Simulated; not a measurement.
Computed with DFT PBE, scalar-relativistic, plane waves, PAW. Cutoff 420 eV, Γ-centred 12×12×2 mesh (12-atom cell), Gaussian smearing of 0.10 eV, no spin polarisation.

Formation energies are uncorrected and count from the elements' standard states at the same level.

Question: Give a relaxed trial structure of a trigonal metal that holds Te and 2 more elements, with a formation energy near −0.26 eV/atom and a density near 6.31 g/cm³, in a cell of 12 atoms.

Answer: MgZn₅Te₆, space group P-3m1 (No. 164). Around Mg lie 6 Te at 2.97 Å; Zn on a site of symmetry 3m has 6 Te at 2.89 Å; Zn on a second site of symmetry 3m is surrounded by 6 Te at 2.89 Å; Te on its first site is surrounded by 6 Zn at 2.89 Å; 3 more sites not described.

```yaml
crystal:
  lattice:
    - [4.10357, 0.00000, 0.00000]
    - [-2.05179, 3.55380, 0.00000]
    - [0.00000, 0.00000, 20.15465]
  atoms:
    - { symbol: Mg, position: [0.00000, 0.00000, 0.00000] }
    - { symbol: Zn, position: [0.33333, 0.66667, 0.82950] }
    - { symbol: Zn, position: [0.66667, 0.33333, 0.66463] }
    - { symbol: Zn, position: [0.00000, 0.00000, 0.50000] }
    - { symbol: Zn, position: [0.33333, 0.66667, 0.33537] }
    - { symbol: Zn, position: [0.66667, 0.33333, 0.17050] }
    - { symbol: Te, position: [0.00000, 0.00000, 0.74699] }
    - { symbol: Te, position: [0.33333, 0.66667, 0.58234] }
    - { symbol: Te, position: [0.66667, 0.33333, 0.41766] }
    - { symbol: Te, position: [0.00000, 0.00000, 0.25301] }
    - { symbol: Te, position: [0.33333, 0.66667, 0.08862] }
    - { symbol: Te, position: [0.66667, 0.33333, 0.91138] }
```

* Volume per atom: 24.49 Å³
* Density: 6.31 g/cm³
* Formation energy: −0.26 eV/atom
* Gap on the 12×12×2 mesh of the 12-atom cell: 0 eV (a metal)

The structure comes from a generated guess, relaxed at this level; another structure or a mixture of phases may lie lower. The answer needn't be unique; the calculation gave this one.

Spin–orbit coupling, which can matter for Te, is left out. The reference form of Te is held partly by dispersion forces, which this level lacks. Symmetry constrained the relaxation, so the result can be a saddle point.

Wall time of the runs with 12 atoms in the input, where recorded: PBE single point, 6.3 s; PBE cell relaxation (2 runs), 32 s to 3 min each. They ran on one thread of Intel Xeon 6975P-C (Granite Rapids). Launch command: `dft run input.yaml --threads 1 --pin off --max-ram 2560MiB --backend cpu --events-out ev --progress --plain --runs-dir out`. Each time covers all that its run computed. The hosts were shared with other jobs. The program was a development build.
